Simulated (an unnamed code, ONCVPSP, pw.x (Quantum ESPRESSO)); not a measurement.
# Equation-of-state test of one ONCV potential (B (Z = 5))

```
Element                 : boron
Generator               : ONCVPSP 4.0.1.1 (patched build)
Type                    : optimised norm-conserving Vanderbilt (ONCV)
Functional              : PBEsol
Relativity              : scalar-relativistic
Frozen core             : [He]
Valence charge          : 3
Reference configuration : 2s1.75 2p1.25
Partial waves           : 2s: rc 1.55 bohr, ncon 4, nbas 8, qcut 3.9 1/bohr, 2 projectors, debl 0.6 Ha; 2p: rc 3.65 bohr, ncon 5, nbas 8, qcut 4.7 1/bohr, 1 projector; d scattering state at 0.33 Ha: rc 3.20 bohr, ncon 5, nbas 8, qcut 3.5 1/bohr, 1 projector
Local potential         : polynomial inside 1.55 bohr (lpopt 5, dvloc0 0 Ha)
Core correction         : polynomial model core, fcfact 0.45
```

Atomic tests: cutoffs needed: 15 Ha and 64 Ha (the cutoffs (Ha) at which the residual kinetic energy of the hardest occupied pseudo-wave falls to 1 and 0.1 mHa per electron); ghost test: no bound ghost flagged; no localised positive-energy state flagged; largest excitation error: +389 meV (all-electron minus pseudo) for 2s1 2p0, out of 4 test configurations.

Crystal test: fcc B in pw.x 7.5, no spin, 18³ k-points, Fermi–Dirac smearing 0.01 Ry, cutoffs 150/600 Ry. The reference is all-electron LAPW (unnamed code) with the same functional, mesh and smearing; V0 and B0 come from Birch–Murnaghan fits to the pressures at five volumes. Errors are pseudo minus all-electron; Δ is the rms difference of the E(V) curves that follow from these fits, minima aligned, over ±6 % about the mean V0. Mesh and smearing are coarse, so the numbers serve the comparison and aren't converged zero-temperature values; the lattice is a test structure that the element need not adopt.

```tsv
V (Å³/atom)	P all-electron (GPa)	P pseudo (GPa)
5.544	15.12	-40.74
5.690	6.84	-42.55
5.836	-0.51	-44.20
5.982	-7.04	-45.71
6.128	-12.83	-47.09
```

All-electron: a0 = 2.856 Å (V0 = 5.83 Å³/atom), B0 = 278.7 GPa.

Pseudopotential: mean pressure error (GPa): -44.38. The pressure does not cross zero within the volumes sampled, so no fit is given. The largest radius (3.65 bohr) exceeds half the bond length (1.91 bohr), so the spheres overlap, which is one possible source of error among others. This is a poor potential for the solid.

At the middle volume, how do free energy and pressure move when the wave cutoff is lowered (ecutrho kept at four times it)?

```csv
cutoff (Ry),shift of F (meV/atom),shift of P (GPa)
68,+17.2,-0.16
90,+12.0,+0.40
120,+7.1,-0.38
```

The run at the middle volume (195 k-points, 5 iterations) took about 17 s on one core of a shared host (Intel(R) Xeon(R) Platinum 8259CL CPU @ 2.50GHz, 96 threads, 755 GiB, load 27).
